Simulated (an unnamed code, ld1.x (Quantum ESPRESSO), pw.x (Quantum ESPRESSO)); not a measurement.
Equation-of-state test of one TM potential (N (Z = 7))

N (Z = 7), norm-conserving Troullier–Martins (Kleinman–Bylander form), made with ld1.x (Quantum ESPRESSO) 7.5 (PBE, scalar-relativistic). Core [He], reference 2s1.75 2p3.25. Waves: 2s (bound): rc 0.90 bohr; 2p (bound): rc 2.50 bohr. Local part: all-electron potential smoothed inside 2.10 bohr (lloc = -1). Core correction: none.

Crystal test: diamond N in pw.x 7.5, no spin, 11³ k-points, Fermi–Dirac smearing 0.01 Ry, cutoffs 170/680 Ry. The reference is all-electron LAPW (unnamed code) with the same functional, mesh and smearing; V0 and B0 come from Birch–Murnaghan fits to the pressures at five volumes. Errors are pseudo minus all-electron; Δ is the rms difference of the E(V) curves that follow from these fits, minima aligned, over ±6 % about the mean V0. Mesh and smearing are coarse, so the numbers serve the comparison and aren't converged zero-temperature values; the lattice is a test structure that the element need not adopt. Spin polarisation is left out.

| V (Å³/atom) | P all-electron (GPa) | P pseudo (GPa) |
| --- | --- | --- |
| 8.751 | 7.68 | 27.64 |
| 8.982 | 3.20 | 21.62 |
| 9.212 | -0.81 | 16.20 |
| 9.442 | -4.42 | 11.30 |
| 9.673 | -7.65 | 6.89 |

All-electron: a0 = 4.185 Å (V0 = 9.16 Å³/atom), B0 = 154.7 GPa.

Pseudopotential: mean pressure error (GPa): +17.13. The pressure does not cross zero within the volumes sampled, so no fit is given. The largest radius (2.50 bohr) exceeds half the bond length (1.72 bohr), so the spheres overlap, which is one possible source of error among others. This is a poor potential for the solid. Atomic configuration tests: 1 of 7 tests not solved or not reliable.

Question: At the middle volume, how do free energy and pressure move when the wave cutoff is lowered (ecutrho kept at four times it)?

Answer:

| cutoff (Ry) | shift of F (meV/atom) | shift of P (GPa) |
| --- | --- | --- |
| 76 | +69.3 | -0.02 |
| 102 | +45.8 | -1.59 |
| 136 | +8.5 | -0.86 |

The run at the middle volume (56 k-points, 6 iterations) took about 31 s on one core of a shared host (Neoverse-V1, 32 threads, 247 GiB, load 12).
